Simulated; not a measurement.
**Notes on H**

```
CELL_PARAMETERS angstrom
1.05434 1.82003 0.00784
-1.05725 1.82171 0.00485
0.00969 0.02373 6.86045
ATOMIC_POSITIONS crystal
H 0.97903 0.00967 0.98154
H 0.97612 0.04822 0.49164
H 0.36416 0.27861 0.74977
H 0.63670 0.69502 0.25101
```

Level: PBE, no spin polarisation; 420 eV; 10×10×3 (shifted by 0, 0.5, 0.5 steps) mesh; fermi-dirac occupations (width 0.0274 eV); the program, fixed geometry.

**At the Fermi level.** It is a metal, with about 1 states/eV a cell as the mean within 0.25 eV of the Fermi level, mostly H s (98 %).
**Stress.** The pressure is -22.3 GPa (compression positive), so with the atoms held at these fractions the cell would first shrink. The principal stresses -24.1, -22.8, -20.0 GPa differ, so its shape would change too.
**Forces.** The largest is on H1: 0.28 eV/Å, components (-0.05, 0.01, -0.27). It makes 28° with the line to a nearest neighbour, H3 at 1.95 Å, pointing towards it.
**Contacts.** H–H at 1.95 Å: least valence density 0.14 e/Å³ and ELF 0.35 there. These are pseudo-fields; inside the PAW spheres they differ from the all-electron ones.

Origin: a cell with some sites substituted, so it need not be a known compound. Caveats: the k mesh is coarse if the cell is a metal; atoms or cell far from equilibrium.

Cost: the run behind this (4 atoms in its input) took 13 s of wall time on 2 threads (processor not recorded). The program was a development build.
